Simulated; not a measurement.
Stability of a relaxed cell of NiO

Atoms and cell were relaxed at zero pressure (-5.9 % in volume from the start). The relaxed cell:

```
CELL_PARAMETERS angstrom
4.15690 2.07257 2.07257
2.07257 4.15690 2.07257
2.07257 2.07257 4.15690
ATOMIC_POSITIONS crystal
Ni 0.00000 0.00000 0.00000
Ni 0.50000 0.50000 0.50000
O 0.25000 0.25000 0.25000
O 0.75000 0.75000 0.75000
```

Space group R-3m (No. 166); conventional cell a = 2.948 Å, b = 2.948 Å, c = 7.190 Å, α = 90.00°, β = 90.00°, γ = 120.00°.

Computed with plane-wave PAW DFT: r2SCAN, 500 eV cutoff, 7×7×7 Γ-centred mesh, fermi-dirac occupations of width 0.035 eV. Spin: collinear; no U, no spin-orbit coupling. Moments: Ni1 up, Ni2 down.

Problem. What is its formation energy?

Solution. -1.167 eV an atom at 0 K against the elements' lowest computed crystals and the free molecules of gases, with no empirical correction.

Problem. Does it lie on the convex hull?

Solution. Among the phases that we computed and relaxed alike, the lowest mixture with other formulas is 12 % Ni + 88 % Ni3O4 (shares of atoms). The cell lies 191 meV an atom below it, so this formula doesn't split. No lower structure of the same formula is in the table beyond the error of 20 meV, so it is stable at this level.

The start was: a known structure type with other elements put in, at an estimated volume. An invented cell need not be a known compound.

Caveats: differences under 20 meV an atom lie within the error of meshes and cutoff; the k mesh is coarse if the cell is a metal; the relaxation keeps the start's symmetry, so a distorted cell may lie lower.

Cost: the run behind this (4 atoms in its input) needed 50 s of wall time on 2 threads (processor not recorded). Launch command: `dft run input.yaml --threads 2 --pin off --max-ram 4096MiB --backend cpu --events-out ev --progress --plain --runs-dir out`. The program was a development build.
